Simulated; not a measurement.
The cell is built from the fluorite type as a first guess.

SrBr₂: DFT, PBE, PAW with the program's default frozen-core files, scalar-relativistic.

The relaxation starts from this cell:

```xyz
3
Lattice="0.0000 3.5247 3.5247 3.5247 0.0000 3.5247 3.5247 3.5247 0.0000" Properties=species:S:1:pos:R:3 pbc="T T T"
Sr    0.0000    0.0000    0.0000
Br    1.7623    1.7623    1.7623
Br    5.2870    5.2870    5.2870
```

Output:

```
Engine: dft
Pseudopotentials: kind: paw
Pseudopotential: Sr, paw, valence charge 10, recommended cutoff 420 eV (normal)
Pseudopotential: Br, paw, valence charge 7, recommended cutoff 420 eV (normal)
Functional definition: PBE
  parameter kappa = 0.804
  parameter beta = 0.06672455060314922
  exchange = pbe_x(kappa = kappa, mu = beta*pi^2/3)
  correlation = pbe_c(beta = beta)
Crystal: 3 atoms, lattice volume = 87.575 Å³
Basis set: ecut = 420 eV, 1687 PW (Γ), exchange–correlation on 72×72×72 points (8 copies of the dense FFT grid, shifted against one another)
Bands: 16, of which v1, the nominal top of the filled ones, is band 12 counted from 1 (11 counted from 0)
Symmetry: 48 space group operations
Space group: Fm-3m (ITA 225), of the structure as read, at distance tolerance 4.4e-5 Å
k-points: 29 of 512
Non-local potential: Sr, projectors of the file, l = 0: 3, l = 1: 2, l = 2: 2
Non-local potential: Br, projectors of the file, l = 0: 2, l = 1: 2, l = 2: 2
PAW form: soft (Blöchl's): semilocal exchange-correlation on the pseudo side does not see the compensation charge
PAW one-centre angular grid: Sr, 110 points (default); XC on 64 Gauss nodes
PAW one-centre angular grid: Br, 110 points (default); XC on 64 Gauss nodes
Initial density: superposition of atomic densities (neutral atoms: chi_scale 0, normalization atom), corrected by the library's trained network
Initial wavefunctions: pseudopotential atomic-orbital guess
Functional: x = pbe(κ = 0.804, μ = 0.2195149727645171), c = pbe(β = 0.06672455060314922)
SCF iter   1: F=—  HF=-9116.709724 eV  |F-HF|=—  |Δ(HF+E_count)|=         —  Δρ=6.20e-4  dr2=3.98e-4  ethr=1.77e-3  ⟨swp⟩=9.6  Hψ=3436  notcnv=0
preconditioner: auto → none  [insulator: Δε(μ)=4.305 eV  Ē_g=13.693 eV  σ=0.050 eV  W_gap=1.00  n_scr=14 (ndim 8)  ℏωp=18.6 eV  f_vac=0.062  D(μ)=0.00/eV (n_scr^D=0)  ε∞_Penn≈2.8]
SCF iter   2: F=—  HF=-9116.710873 eV  |F-HF|=—  |Δ(HF+E_count)|=   1.15e-3  Δρ=2.73e-4  dr2=5.07e-5  ethr=1.66e-6  ⟨swp⟩=3.7  Hψ=1404  notcnv=0
SCF iter   3: F=—  HF=-9116.711074 eV  |F-HF|=—  |Δ(HF+E_count)|=   2.01e-4  Δρ=7.76e-5  dr2=4.19e-6  ethr=2.11e-7  ⟨swp⟩=2.0  Hψ=751  notcnv=0
SCF iter   4: F=—  HF=-9116.711095 eV  |F-HF|=—  |Δ(HF+E_count)|=   2.15e-5  Δρ=3.43e-5  dr2=1.77e-6  ethr=1.75e-8  ⟨swp⟩=2.1  Hψ=792  notcnv=0
iter 5 did not close the SCF: its close was put off for the readings that it lacked (scf_convergence_deferred on its scf_iter line)
SCF iter   5: F=-9116.711096 eV  HF=-9116.711096 eV  |F-HF|=8.03e-8  |Δ(HF+E_count)|=   3.25e-7  Δρ=3.24e-6  dr2=5.70e-9  ethr=7.38e-9  ⟨swp⟩=2.1  Hψ=688  notcnv=0
SCF iter   6: F=-9116.711096 eV  HF=-9116.711096 eV  |F-HF|=6.22e-10  |Δ(HF+E_count)|=   9.63e-8  Δρ=4.93e-7  dr2=2.08e-10  ethr=2.37e-11  ⟨swp⟩=3.0  Hψ=1972  notcnv=0
SCF 1 converged in 6 iterations: F = -9116.711096 eV  dr2 = 2.08e-10
  greatest PAW one-centre occupation: 0.987 electrons in one spin orbital (limit 2), on the Sr atom at site 0 (counted from 0), in its partial waves of l = 0
relax step   1: F+E_penalty+E_count = -9116.71109573 eV  Δ(F+E_penalty+E_count) = +0.000e0 eV  max|allowed force component| = 3.084e-18 eV/Å  Δτ_max = 0.0000 Å  P = +6.727 GPa  Ω = 87.575 Å³  (6 SCF iters, dr2 threshold 1.00e-7 eV, accepted)
Crystal: 3 atoms, lattice volume = 101.018 Å³
Basis set: ecut = 420 eV, 1989 PW (Γ), exchange–correlation on 72×72×72 points (8 copies of the dense FFT grid, shifted against one another)
Initial density: handed on by an earlier stage of this run
Initial wavefunctions: those handed on with the density
iter 1 solved again at ethr=3.04e-4 eV; its pass at ethr=3.10e-3 eV (dr2=7.29e-2 eV) is discarded
SCF iter   1: F=—  HF=-9117.024150 eV  |F-HF|=—  |Δ(HF+E_count)|=         —  Δρ=4.62e-3  dr2=7.30e-2  ethr=3.04e-4  ⟨swp⟩=1.2  Hψ=3507  notcnv=0
preconditioner: auto → none  [insulator: Δε(μ)=4.324 eV  Ē_g=13.458 eV  σ=0.050 eV  W_gap=1.00  n_scr=14 (ndim 8)  ℏωp=17.3 eV  f_vac=0.101  D(μ)=0.00/eV (n_scr^D=0)  ε∞_Penn≈2.7]
SCF iter   2: F=—  HF=-9116.993448 eV  |F-HF|=—  |Δ(HF+E_count)|=   3.07e-2  Δρ=2.23e-3  dr2=7.92e-3  ethr=3.04e-4  ⟨swp⟩=3.0  Hψ=1014  notcnv=0
SCF iter   3: F=—  HF=-9116.991821 eV  |F-HF|=—  |Δ(HF+E_count)|=   1.63e-3  Δρ=6.61e-4  dr2=5.71e-4  ethr=3.30e-5  ⟨swp⟩=2.6  Hψ=776  notcnv=0
SCF iter   4: F=—  HF=-9116.991904 eV  |F-HF|=—  |Δ(HF+E_count)|=   8.32e-5  Δρ=1.46e-4  dr2=2.16e-5  ethr=2.38e-6  ⟨swp⟩=2.2  Hψ=684  notcnv=0
SCF iter   5: F=—  HF=-9116.991899 eV  |F-HF|=—  |Δ(HF+E_count)|=   4.62e-6  Δρ=3.98e-5  dr2=9.69e-7  ethr=9.00e-8  ⟨swp⟩=2.6  Hψ=761  notcnv=0
SCF iter   6: F=-9116.991901 eV  HF=-9116.991901 eV  |F-HF|=4.86e-9  |Δ(HF+E_count)|=   1.72e-6  Δρ=1.84e-6  dr2=1.89e-9  ethr=1.25e-9  ⟨swp⟩=5.2  Hψ=1813  notcnv=0
SCF 2 converged in 6 iterations: F = -9116.991901 eV  dr2 = 1.89e-9
  greatest PAW one-centre occupation: 0.986 electrons in one spin orbital (limit 2), on the Sr atom at site 0 (counted from 0), in its partial waves of l = 0
relax step   2: F+E_penalty+E_count = -9116.99190095 eV  Δ(F+E_penalty+E_count) = -2.808e-1 eV  max|allowed force component| = 5.204e-18 eV/Å  Δτ_max = 0.0000 Å  P = +0.706 GPa  Ω = 101.018 Å³  energy of the carried Pulay correction = -7.626e-4 eV  (6 SCF iters, dr2 threshold 3.00e-7 eV, accepted)
Crystal: 3 atoms, lattice volume = 102.867 Å³
iter 1 solved again at ethr=4.59e-6 eV; its pass at ethr=3.10e-3 eV (dr2=1.10e-3 eV) is discarded
SCF iter   1: F=—  HF=-9116.997281 eV  |F-HF|=—  |Δ(HF+E_count)|=         —  Δρ=5.87e-4  dr2=1.17e-3  ethr=4.59e-6  ⟨swp⟩=2.2  Hψ=3257  notcnv=0
preconditioner: auto → none  [insulator: Δε(μ)=4.173 eV  Ē_g=13.351 eV  σ=0.050 eV  W_gap=1.00  n_scr=14 (ndim 8)  ℏωp=17.2 eV  f_vac=0.082  D(μ)=0.00/eV (n_scr^D=0)  ε∞_Penn≈2.7]
SCF iter   2: F=—  HF=-9116.996821 eV  |F-HF|=—  |Δ(HF+E_count)|=   4.60e-4  Δρ=2.76e-4  dr2=1.18e-4  ethr=4.59e-6  ⟨swp⟩=2.1  Hψ=768  notcnv=0
SCF iter   3: F=—  HF=-9116.996785 eV  |F-HF|=—  |Δ(HF+E_count)|=   3.67e-5  Δρ=8.66e-5  dr2=1.01e-5  ethr=4.92e-7  ⟨swp⟩=2.7  Hψ=738  notcnv=0
SCF iter   4: F=-9116.996786 eV  HF=-9116.996786 eV  |F-HF|=2.44e-7  |Δ(HF+E_count)|=   1.41e-6  Δρ=1.77e-5  dr2=2.92e-7  ethr=1.25e-9  ⟨swp⟩=4.5  Hψ=2304  notcnv=0
SCF 3 converged in 4 iterations: F = -9116.996786 eV  dr2 = 2.92e-7
relax step   3: F+E_penalty+E_count = -9116.99678626 eV  Δ(F+E_penalty+E_count) = -4.885e-3 eV  max|allowed force component| = 3.855e-18 eV/Å  Δτ_max = 0.0000 Å  P = +0.166 GPa  Ω = 102.867 Å³  energy of the carried Pulay correction = -8.591e-4 eV  (4 SCF iters, dr2 threshold 3.00e-7 eV, accepted)
Crystal: 3 atoms, lattice volume = 103.448 Å³
Basis set: ecut = 420 eV, 2085 PW (Γ), exchange–correlation on 72×72×72 points (8 copies of the dense FFT grid, shifted against one another)
iter 1 solved again at ethr=4.87e-7 eV; its pass at ethr=3.10e-3 eV (dr2=1.17e-4 eV) is discarded
SCF iter   1: F=—  HF=-9116.997131 eV  |F-HF|=—  |Δ(HF+E_count)|=         —  Δρ=1.79e-4  dr2=1.12e-4  ethr=4.87e-7  ⟨swp⟩=2.2  Hψ=3223  notcnv=0
preconditioner: auto → none  [insulator: Δε(μ)=4.142 eV  Ē_g=13.330 eV  σ=0.050 eV  W_gap=1.00  n_scr=14 (ndim 8)  ℏωp=17.1 eV  f_vac=0.081  D(μ)=0.00/eV (n_scr^D=0)  ε∞_Penn≈2.7]
SCF iter   2: F=—  HF=-9116.997091 eV  |F-HF|=—  |Δ(HF+E_count)|=   3.99e-5  Δρ=8.76e-5  dr2=1.21e-5  ethr=4.66e-7  ⟨swp⟩=2.0  Hψ=744  notcnv=0
SCF iter   3: F=—  HF=-9116.997069 eV  |F-HF|=—  |Δ(HF+E_count)|=   2.22e-5  Δρ=2.79e-5  dr2=1.06e-6  ethr=5.06e-8  ⟨swp⟩=2.8  Hψ=762  notcnv=0
SCF iter   4: F=-9116.997069 eV  HF=-9116.997069 eV  |F-HF|=3.48e-8  |Δ(HF+E_count)|=   3.05e-7  Δρ=6.02e-6  dr2=3.30e-8  ethr=2.87e-10  ⟨swp⟩=4.4  Hψ=2213  notcnv=0
SCF 4 converged in 4 iterations: F = -9116.997069 eV  dr2 = 3.30e-8
relax step   4: F+E_penalty+E_count = -9116.99706922 eV  Δ(F+E_penalty+E_count) = -2.830e-4 eV  max|allowed force component| = 8.288e-18 eV/Å  Δτ_max = 0.0000 Å  P = +0.007 GPa  Ω = 103.448 Å³  energy of the carried Pulay correction = -8.891e-4 eV  (4 SCF iters, dr2 threshold 6.88e-8 eV, accepted)
Initial wavefunctions: pseudopotential atomic-orbital guess (no wavefunctions were taken with the density)
iter 1 solved again at ethr=3.55e-8 eV; its pass at ethr=3.10e-3 eV (dr2=8.52e-6 eV) is discarded
SCF iter   1: F=—  HF=-9116.997661 eV  |F-HF|=—  |Δ(HF+E_count)|=         —  Δρ=7.08e-5  dr2=7.25e-7  ethr=3.55e-8  ⟨swp⟩=5.3  Hψ=5356  notcnv=0
preconditioner: auto → none  [insulator: Δε(μ)=4.136 eV  Ē_g=13.326 eV  σ=0.050 eV  W_gap=1.00  n_scr=14 (ndim 8)  ℏωp=17.1 eV  f_vac=0.080  D(μ)=0.00/eV (n_scr^D=0)  ε∞_Penn≈2.7]
SCF iter   2: F=—  HF=-9116.997642 eV  |F-HF|=—  |Δ(HF+E_count)|=   1.85e-5  Δρ=3.67e-5  dr2=1.73e-7  ethr=3.02e-9  ⟨swp⟩=2.3  Hψ=743  notcnv=0
SCF iter   3: F=—  HF=-9116.997644 eV  |F-HF|=—  |Δ(HF+E_count)|=   1.18e-6  Δρ=3.52e-6  dr2=1.32e-8  ethr=7.22e-10  ⟨swp⟩=2.0  Hψ=696  notcnv=0
SCF iter   4: F=—  HF=-9116.997644 eV  |F-HF|=—  |Δ(HF+E_count)|=   4.88e-9  Δρ=6.69e-7  dr2=1.31e-10  ethr=5.50e-11  ⟨swp⟩=2.0  Hψ=688  notcnv=0
SCF iter   5: F=-9116.997644 eV  HF=-9116.997644 eV  |F-HF|=3.09e-11  |Δ(HF+E_count)|=  4.15e-10  Δρ=1.80e-7  dr2=1.16e-11  ethr=1.00e-12  ⟨swp⟩=7.8  Hψ=2551  notcnv=0
SCF 5 converged in 5 iterations: F = -9116.997644 eV  dr2 = 1.16e-11
relax step   5: F+E_penalty+E_count = -9116.99764366 eV  Δ(F+E_penalty+E_count) = -5.744e-4 eV  max|allowed force component| = 6.168e-18 eV/Å  Δτ_max = 0.0000 Å  P = +0.006 GPa  Ω = 103.448 Å³  stress off target by 6.23e-3 GPa  SCF on the basis re-selected at this cell (its energy is not comparable with the rows above)  (5 SCF iters)
basis re-selected at this cell: Δ(F+E_penalty+E_count) = -5.744e-4 eV, ΔP = -0.001 GPa vs the last step (what re-selecting the basis moved, of the pressure what is left beyond the Pulay correction that the steps carried, after the strain that the cell walked since its last selection, with what the two solves' SCF thresholds leave and, on support functions, any second-order correction that the steps lacked; it is no measure of the basis error at this ecutwfc). This SCF's stress stands 6.23e-3 GPa from its target on what of the cell is left free (relax.cell.stress_tol is 5.00e-2 GPa) and its largest allowed force component is 6.17e-18 eV/Å (relax.f_tol is 5.00e-3 eV/Å): within both
SCF converged after 5 iterations
Free energy (F): -9116.997644 eV
Harris-Foulkes:  -9116.997644 eV  (|F-HF|=3.09e-11)
Internal energy: -9116.997644 eV  (E = F + TS)
E sigma→0 (E₀):  -9116.997644 eV
Fermi energy:    5.239678 eV
--- Per-component energies (eV) ---
  E_band       = -156.826936
  E_kinetic    = 511.730765
  E_local      = -1188.706477  (includes V_loc(G=0)·N_el)
  E_nonlocal   = 342.392431
  E_hartree    = 305.961369
  E_xc         = -703.305723
  E_vxc        = -370.365970  (∫ρ·V_xc dr)
  E_paw        = -7187.831229  (= ΣΔE_a)
  E_vpaw       = -63.800455  (= ΣTr[D̂ρ^β])
  E_aug_tail   = -0.000001  (compensation charges beyond the density's cutoff)
  E_ewald      = -1197.238777
  E_smearing   = -0.000000  (= −TS)
  E_closure    = 0.000000  (closes the sum)
  Σ components = -9116.997644   (vs F -9116.997644, Δ=0.00e0)
--- Forces (eV/Å), atoms counted from 1 ---
  atom   1  Sr     0.00000000    -0.00000000     0.00000000
  atom   2  Br    -0.00000000    -0.00000000    -0.00000000
  atom   3  Br     0.00000000     0.00000000     0.00000000
  max |Σ_I F_I| component: 1.73e-18 eV/Å
--- Stress (GPa, compression-positive) ---
        0.006231      -0.000000      -0.000000
       -0.000000       0.006231      -0.000000
       -0.000000      -0.000000       0.006231
  P = ⅓ Tr σ = 0.0062 GPa (0.062 kbar)
--- Relaxed structure (4 steps of the walk, 4 accepted, 1 SCFs on fresh bases) ---
  F+E_penalty+E_count = -9116.99764366 eV   max|allowed force component| = 6.168e-18 eV/Å   (the final SCF, on the basis selected at the relaxed cell)
  cell:  # Å, volume = 103.4482 Å³
    - [-4.0762976263164716e-34, 3.72589759678889, 3.72589759678889]
    - [3.72589759678889, -3.057223219737354e-34, 3.72589759678889]
    - [3.72589759678889, 3.72589759678889, -1.3247967285528534e-33]
  atoms:
    - { symbol: Sr, position: [1.6522911826634338e-33, -1.7015255230568495e-33, -8.370312186152322e-34] }
    - { symbol: Br, position: [0.25000000000000006, 0.25000000000000006, 0.25000000000000006] }
    - { symbol: Br, position: [0.7500000000000002, 0.7500000000000002, 0.7500000000000002] }
```

Run time: the run behind this (3 atoms in its input) needed 5.1 s on one thread (processor not recorded). The program was a development build.
